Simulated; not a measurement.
Level of theory: DFT PBE, scalar-relativistic, plane waves, PAW. Settings: cutoff 420 eV, Γ-centred meshes spaced at most about 0.3 Å⁻¹, and about 0.25 Å⁻¹ or finer for metals (2π included), Gaussian smearing. No spin polarisation.

Each guess is relaxed in cell and atoms at zero pressure, on a coarse mesh first where it starts far from rest and then on a converged one. The steps can't lower the symmetry of the start, but it can rise. Energies are static (0 K, no zero-point motion).

Two unrelaxed guesses for BeTeS3:

A.

```xyz
5
Lattice="5.0923 0.0000 0.0000 -2.5462 4.4101 0.0000 0.0000 0.0000 5.5882" Properties=species:S:1:pos:R:3 pbc="T T T"
Be    0.0000    0.0000    2.7941
Te    0.0000    0.0000    0.0000
S     2.9235    0.0000    0.0000
S    -1.4618    2.5318    0.0000
S     1.0844    1.8783    0.0000
```

B.

```xyz
5
Lattice="4.3916 0.0000 0.0000 0.0000 4.3916 0.0000 0.0000 0.0000 4.7411" Properties=species:S:1:pos:R:3 pbc="T T T"
Be    2.1958    2.1958    2.9528
Te    0.0000    0.0000    0.2416
S     2.1958    0.0000    3.3002
S     2.1958    2.1958    0.7708
S     0.0000    2.1958    3.3002
```

Question: Where do they end, and which end is lower?

Answer: B ends lower, by 0.98 eV/atom. A: P-62m at 25.1 Å³/atom → P-62m at 25.5 Å³/atom; B: P4mm at 18.3 Å³/atom → P4mm at 20.2 Å³/atom. The shortest distance is 2.35 Å (Be–Te) in the end of A and 2.03 Å (Be–S) in the end of B. End of A. Conventional cell: a = 5.594 Å, c = 4.700 Å. Around Be lie 2 Te at 2.35 Å; around Te lie 2 Be at 2.35 Å, 3 S at 2.60 Å and 3 S at 2.99 Å; S has 1 Te at 2.60 Å, 4 S at 2.82 Å and 1 Te at 2.99 Å. End of B. Conventional cell: a = 4.296 Å, c = 5.478 Å. Be is surrounded by 1 S at 2.03 Å and 4 S at 2.29 Å; Te is surrounded by 4 S at 2.61 Å and 4 S at 3.26 Å; S on a site of symmetry 2mm has 2 Be at 2.29 Å and 2 Te at 2.61 Å; 1 more site not described.

Ends held by symmetry can be saddle points. Neither end is the lowest form computed: that has space group P-6m2 (No. 187) and lies 90 meV/atom below the better end. No dispersion correction is applied, so the spacing and binding between layers, chains or molecules are poorly described (P4mm), and this can change margins and order among such cells. Spin–orbit coupling, which can matter for Te, is left out. Some candidate types were left out of the draw beforehand, so a known form may be missing.
